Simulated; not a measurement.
The calculation used DFT PBE, scalar-relativistic, plane waves, PAW. The final run on the 8-atom cell used 420 eV, a Γ-centred 12×12×12 mesh, 0.02 eV smearing and no spin polarisation.

Energies over the elements count from the elements' standard structures at the same level, with no fitted energy shifts. The references include crystalline Br.

Question: Suggest a trial structure for a trigonal semiconductor made of Br and Si, with a gap near 0.9 eV, a formation energy near −0.22 eV/atom and a density near 2.7 g/cm³, in a cell of 8 atoms. Its symmetry should be R-3m (No. 166).

Answer: Si3Br, space group R-3m (No. 166). Si on its first site has 1 Br at 2.24 Å and 3 Si at 2.38 Å; around Si on its second site lie 4 Si at 2.37–2.38 Å; Si on its third site has 4 Si at 2.37–2.38 Å; Br has 1 Si at 2.24 Å.

```yaml
crystal:
  lattice:
    - [1.95060, 1.12618, 15.16694]
    - [-1.95060, 1.12618, 15.16694]
    - [0.00000, -2.25236, 15.16694]
  atoms:
    - { symbol: Si, position: [0.07733, 0.07733, 0.07733] }
    - { symbol: Si, position: [0.39401, 0.39401, 0.39401] }
    - { symbol: Si, position: [0.34190, 0.34190, 0.34190] }
    - { symbol: Si, position: [0.65810, 0.65810, 0.65810] }
    - { symbol: Si, position: [0.92267, 0.92267, 0.92267] }
    - { symbol: Si, position: [0.60599, 0.60599, 0.60599] }
    - { symbol: Br, position: [0.12666, 0.12666, 0.12666] }
    - { symbol: Br, position: [0.87334, 0.87334, 0.87334] }
```

| Property | Result |
| --- | --- |
| Volume per atom | 25.0 Å³ |
| Density | 2.7 g/cm³ |
| Energy over the elements | −0.219 eV/atom |
| Gap on the 12×12×12 mesh of the 8-atom cell | 0.90 eV |

The cell was found from a proposed guess, not taken from experiment. The answer needn't be unique; the calculation gave this one.

Weakly bound directions are ill-defined at this level, which has no dispersion term. Kohn–Sham gaps at this level usually fall short of measured ones. The reference form of Br is held partly by dispersion forces, which this level lacks. A later test with randomly moved atoms came back to the same energy, though modes that don't fit the test's cell weren't probed.

Cost: of two of the runs behind this (PBE cell relaxation; inputs of 8 atoms), the shorter needed 41 s of wall time and the longer 6.5 min, on one thread of Intel Xeon at 2.7 GHz. Launch command: `dft run input.yaml --threads 1 --pin off --max-ram 2560MiB --backend cpu --events-out ev --progress --plain --runs-dir out`. The hosts were shared with other jobs. The program was a development build.
